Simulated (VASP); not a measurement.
# AlFe: Hubbard U by linear response

AlFe, Pm-3m (no. 221), 16 atoms in the cell. PBE, linear-response Hubbard U; PAW potentials Fe, Al (PBE set).

Shifted element: Fe; Shifted shell (l): 2; Cell repeated: 2 × 2 × 2; Shifts (eV): -0.2, 0.2; Shifts on single spins too: yes.

## Input

INCAR.step1:
```
SYSTEM = AlFe
PREC = Accurate ; ENCUT = 450
EDIFF = 1E-7 ; NELM = 200
ALGO = Normal ; ISMEAR = 1
SIGMA = 0.1 ; LREAL = .FALSE.
LASPH = .TRUE. ; LMAXMIX = 4
LORBIT = 11 ; LWAVE = .TRUE.
LCHARG = .TRUE. ; GGA = PE
ISPIN = 2 ; MAGMOM = 3.5 3.5 3.5 3.5 3.5 3.5 3.5 3.5 0 0 0 0 0 0 0 0
AMIX = 0.2 ; BMIX = 1E-4
AMIX_MAG = 0.8 ; BMIX_MAG = 1E-4
```

INCAR.step2, as INCAR.step1 but for:
```
- LWAVE = .TRUE.
- LCHARG = .TRUE.
+ LWAVE = .FALSE.
+ LCHARG = .FALSE.
+ LDAU = .TRUE.
+ LDAUTYPE = 3
+ LDAUL = 2 -1 -1
+ LDAUU = -0.2 0 0
+ LDAUJ = -0.2 0 0
+ LDAUPRINT = 1
+ ISTART = 1
+ ICHARG = 11
```

INCAR.step3, as INCAR.step2 but for:
```
- ICHARG = 11
+ ICHARG = 1
```

INCAR.step4, as INCAR.step3 but for:
```
- LDAUU = -0.2 0 0
- LDAUJ = -0.2 0 0
- ICHARG = 1
+ LDAUU = 0.2 0 0
+ LDAUJ = 0.2 0 0
+ ICHARG = 11
```

INCAR.step5, as INCAR.step4 but for:
```
- ICHARG = 11
+ ICHARG = 1
```

INCAR.step6, as INCAR.step5 but for:
```
- LDAUU = 0.2 0 0
- LDAUJ = 0.2 0 0
- ICHARG = 1
+ LDAUU = -0.2 0 0
+ LDAUJ = 0 0 0
+ ICHARG = 11
```

INCAR.step7, as INCAR.step6 but for:
```
- ICHARG = 11
+ ICHARG = 1
```

INCAR.step8, as INCAR.step7 but for:
```
- LDAUU = -0.2 0 0
- ICHARG = 1
+ LDAUU = 0.2 0 0
+ ICHARG = 11
```

INCAR.step9, as INCAR.step8 but for:
```
- ICHARG = 11
+ ICHARG = 1
```

INCAR.step10, as INCAR.step9 but for:
```
- LDAUU = 0.2 0 0
- LDAUJ = 0 0 0
- ICHARG = 1
+ LDAUU = 0 0 0
+ LDAUJ = -0.2 0 0
+ ICHARG = 11
```

INCAR.step11, as INCAR.step10 but for:
```
- ICHARG = 11
+ ICHARG = 1
```

INCAR.step12, as INCAR.step11 but for:
```
- LDAUJ = -0.2 0 0
- ICHARG = 1
+ LDAUJ = 0.2 0 0
+ ICHARG = 11
```

INCAR.step13, as INCAR.step12 but for:
```
- ICHARG = 11
+ ICHARG = 1
```

KPOINTS:
```
k-points
0
Gamma
  5 5 5
```

POSCAR:
```
AlFe
1.0
    5.8200000000      0.0000000000      0.0000000000
    0.0000000000      5.8200000000      0.0000000000
    0.0000000000      0.0000000000      5.8200000000
Fe Fe Al
1 7 8
Direct
    0.2500000000      0.2500000000      0.2500000000
    0.2500000000      0.2500000000      0.7500000000
    0.2500000000      0.7500000000      0.2500000000
    0.2500000000      0.7500000000      0.7500000000
    0.7500000000      0.2500000000      0.2500000000
    0.7500000000      0.2500000000      0.7500000000
    0.7500000000      0.7500000000      0.2500000000
    0.7500000000      0.7500000000      0.7500000000
    0.0000000000      0.0000000000      0.0000000000
    0.0000000000      0.0000000000      0.5000000000
    0.0000000000      0.5000000000      0.0000000000
    0.0000000000      0.5000000000      0.5000000000
    0.5000000000      0.0000000000      0.0000000000
    0.5000000000      0.0000000000      0.5000000000
    0.5000000000      0.5000000000      0.0000000000
    0.5000000000      0.5000000000      0.5000000000
```

Commands (each step's output is kept before the next begins):
```
cat potpaw_PBE.64/Fe/POTCAR potpaw_PBE.64/Fe/POTCAR potpaw_PBE.64/Al/POTCAR > POTCAR
cp INCAR.step1 INCAR
mpirun -np 4 vasp_std > vasp.out
cp CHGCAR CHGCAR.0
cp WAVECAR WAVECAR.0
cp INCAR.step2 INCAR
mpirun -np 4 vasp_std > vasp.out
cp CHGCAR.0 CHGCAR
cp WAVECAR.0 WAVECAR
cp INCAR.step3 INCAR
mpirun -np 4 vasp_std > vasp.out
cp CHGCAR.0 CHGCAR
cp WAVECAR.0 WAVECAR
cp INCAR.step4 INCAR
mpirun -np 4 vasp_std > vasp.out
cp CHGCAR.0 CHGCAR
cp WAVECAR.0 WAVECAR
cp INCAR.step5 INCAR
mpirun -np 4 vasp_std > vasp.out
cp CHGCAR.0 CHGCAR
cp WAVECAR.0 WAVECAR
cp INCAR.step6 INCAR
mpirun -np 4 vasp_std > vasp.out
cp CHGCAR.0 CHGCAR
cp WAVECAR.0 WAVECAR
cp INCAR.step7 INCAR
mpirun -np 4 vasp_std > vasp.out
cp CHGCAR.0 CHGCAR
cp WAVECAR.0 WAVECAR
cp INCAR.step8 INCAR
mpirun -np 4 vasp_std > vasp.out
cp CHGCAR.0 CHGCAR
cp WAVECAR.0 WAVECAR
cp INCAR.step9 INCAR
mpirun -np 4 vasp_std > vasp.out
cp CHGCAR.0 CHGCAR
cp WAVECAR.0 WAVECAR
cp INCAR.step10 INCAR
mpirun -np 4 vasp_std > vasp.out
cp CHGCAR.0 CHGCAR
cp WAVECAR.0 WAVECAR
cp INCAR.step11 INCAR
mpirun -np 4 vasp_std > vasp.out
cp CHGCAR.0 CHGCAR
cp WAVECAR.0 WAVECAR
cp INCAR.step12 INCAR
mpirun -np 4 vasp_std > vasp.out
cp CHGCAR.0 CHGCAR
cp WAVECAR.0 WAVECAR
cp INCAR.step13 INCAR
mpirun -np 4 vasp_std > vasp.out
```

## Result

- U (eV): 3.8
- U from spin-resolved response (eV): 4.0
- J from spin-resolved response (eV): 0.6
- Bare response (electrons/eV): 2.050
- Relaxed response (electrons/eV): 0.235

Electrons in the shifted shell, density kept fixed:

| Shift (eV) | Electrons |
|---|---|
| -0.20 | 6.010 |
| 0.00 | 6.452 |
| 0.20 | 6.830 |

Electrons in the shifted shell, density relaxed:

| Shift (eV) | Electrons |
|---|---|
| -0.20 | 6.405 |
| 0.00 | 6.452 |
| 0.20 | 6.499 |

Limits: The slopes are limited by the printed digits (0.001 electrons) and by how far each density was converged; images of the shifted atom lie 5.8 Å apart, and larger cells weren't run.

VASP 6.6.1 took 521 s on 4 cores (Intel Xeon Platinum 8488C (Sapphire Rapids)), a shared host.
